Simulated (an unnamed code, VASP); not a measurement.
# AlH3 in VASP and in the unnamed code

```xyz
8
Lattice="4.7174 0.0000 0.0000 0.0000 4.7174 0.0000 0.0000 0.0000 3.4298" Properties=species:S:1:pos:R:3 pbc="T T T"
Al    2.3587    2.3587    0.0000
Al    0.0000    0.0000    0.0000
H     3.8295    1.4707    0.0000
H     3.2467    3.8295    0.0000
H     2.3587    2.3587    1.7149
H     0.8880    3.2467    0.0000
H     1.4707    0.8880    0.0000
H     0.0000    0.0000    1.7149
```

Alike in both runs: functional PBE; k mesh 6 × 6 × 8; occupations gaussian, width 0.02 eV; no spin polarisation.

The unnamed code relaxed the structure, and its values are those at the end. VASP's run is a single point on that final structure, the one shown.

```csv
,VASP,unnamed code
version,VASP 6.6.1,unnamed code
potentials or method,"VASP PAW PBE potentials, release 64 (Al, H)","scalar-relativistic, plane waves, PAW"
plane-wave cutoff (eV),520,420
valence electrons in the cell,12,12
```

The unnamed code gave:

- gap on the k mesh at the Fermi level (eV): 0.81
- least direct gap on the mesh (eV): 1.45
- pressure (GPa): 0.0

Task: Estimate VASP's values.

Result: gap on the k mesh at the Fermi level (eV): 0.80; least direct gap on the mesh (eV): 1.44; pressure (GPa): -0.2.

With one functional, cell and mesh, what is left measures potentials, basis and numerics.

A k mesh can miss the band edges. As with any semilocal functional, this PBE gap is likely too small.

How long it took:

- unnamed code: 13 s of wall time on 1 thread of an Arm Neoverse V1, started by `dft run input.yaml --threads 1 --pin off --max-ram 2048MiB --backend cpu --events-out ev --progress --plain --runs-dir out`.

Each run was timed once on a host shared with other jobs, which can slow it. The unnamed code's time covers its whole relaxation, of 4 steps. The unnamed code was a development build.
